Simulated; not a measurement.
Theory: DFT PBE, scalar-relativistic, plane waves, PAW, and for the lanthanide a 4f-in-core norm-conserving potential. Settings: cutoff 660 eV, Γ-centred meshes spaced at most about 0.3 Å⁻¹, and about 0.25 Å⁻¹ or finer for metals (2π included), Gaussian smearing. No spin polarisation.

Temperature and zero-point effects are left out.

Compare these two cells of PrS₂, each relaxed at this level.

A.

Space group P2_1/c (No. 14). a = 8.211 Å, b = 4.082 Å, c = 8.125 Å, α = 90.00°, β = 90.08°, γ = 90.00°
| atom | site | symmetry | x | y | z |
| --- | --- | --- | --- | --- | --- |
| Pr | 4e | 1 | 0.2242 | 0.2890 | 0.8709 |
| S | 4e | 1 | 0.8671 | 0.2607 | 0.8745 |
| S | 4e | 1 | 0.4974 | 0.6551 | 0.3923 |

B.

Space group Cmmm (No. 65). a = 5.532 Å, b = 7.137 Å, c = 3.797 Å, α = 90.00°, β = 90.00°, γ = 90.00°
```csv
atom,site,symmetry,x,y,z
Pr,2b,mmm,0.5000,0.0000,0.0000
S,4f,..2/m,0.2500,0.2500,0.5000
```

Task: Which is lower in energy, and by how much?

Result: A is lower, by 273 meV/atom. A has space group P2_1/c (No. 14), 22.7 Å³/atom and a gap of 0.36 eV on its mesh; B has space group Cmmm (No. 65), 25.0 Å³/atom and no gap. Counting S atoms around Pr (those within 1.25 times the shortest such distance or 1.15 times the sum of covalent radii, 1.27 where that leaves under three), A has Pr 9 and B has Pr 8. A holds S–S pairs (shortest 2.16 Å); in B the shortest S–S distance is 2.77 Å. The denser one is the lower, and pressure would at first widen the difference. Origin: A, reached from a cell as deposited in COD, among other starts; B, invented.

Kohn–Sham gaps at this level usually fall short of measured ones. In Cmmm an odd number of valence electrons (the lanthanide is held trivalent, its 4f shell in the core) allows no gap without spin; another valence of the lanthanide, a larger cell or a magnetic state could open one. Cells relaxed within their symmetry can be saddle points.

The lanthanide is trivalent by construction, without f bands, f moments or other valences.
